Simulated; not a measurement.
Runs of the program on TiAs. It takes space group Pm-3m (No. 221, cubic). Conventional cell: a = 3.195 Å, b = 3.195 Å, c = 3.195 Å, α = 90.00°, β = 90.00°, γ = 90.00°. Around Ti (site symmetry m-3m) lie 8 As at 2.77 Å. As (site symmetry m-3m) has 8 Ti at 2.77 Å as nearest neighbours. The cell was built by a generator and needn't be a form met in nature.

| task | level | spin | cell | k mesh | points for each segment of the path | mesh quality | gap on the mesh (eV) | pressure (GPa) | relaxed volume (Å³/atom) |
| --- | --- | --- | --- | --- | --- | --- | --- | --- | --- |
| band structure | RPBE | off | as given | 8 × 8 × 8 | 14 | not flagged | none | 2.7 | - |
| band structure | PBEsol | off | as given | 8 × 8 × 8 | 14 | not flagged | none | -5.2 | - |
| relaxation of cell and atoms | PBEsol | off | relaxed | 8 × 8 × 8 | - | not flagged | none | 0.0 | (b) |
| relaxation of cell and atoms | PBE0 | off | relaxed | 4 × 4 × 4 | - | coarse | none | 0.0 | (a) |
| band structure | PBEsol | SOC, no magnetisation | as given | 6 × 6 × 6 | 14 | not flagged | none | -4.5 | - |

Alike in all rows: potentials or basis built-in PAW; cutoff (eV) 420; smearing fermi-dirac 0.05 eV.

Question: Estimate the missing entries.

Answer: (a) 15.87; (b) 15.61.

Caveats: some runs use coarse meshes; the PAW data sets come from PBE, with cores solved anew for the run's functional, which leaves a small shift of forces and pressure; the plane-wave basis is chosen anew once the cell has moved, so the energies of steps on either side of that aren't comparable (some runs).

A k mesh can miss the band edges, and rows without SOC leave out spin-orbit coupling on As.

A gap of «none» marks a metal or a gap under the smearing width.

Wall times with 2 atoms in the input: RPBE band structure, 2.2 s; PBEsol band structure, 4.7 s; PBEsol cell relaxation, 7.7 s; PBEsol band structure with spin-orbit coupling, 10 s; PBE0 cell relaxation, 85 s. They ran on 2 threads of Intel Xeon at 2.7 GHz. Launch command: `dft run input.yaml --threads 2 --pin off --max-ram 5632MiB --backend cpu --events-out ev --progress --plain --runs-dir out`. The times give a sense of scale, and aren't a controlled comparison. The hosts were shared, so the times are rough. The program was a development build.
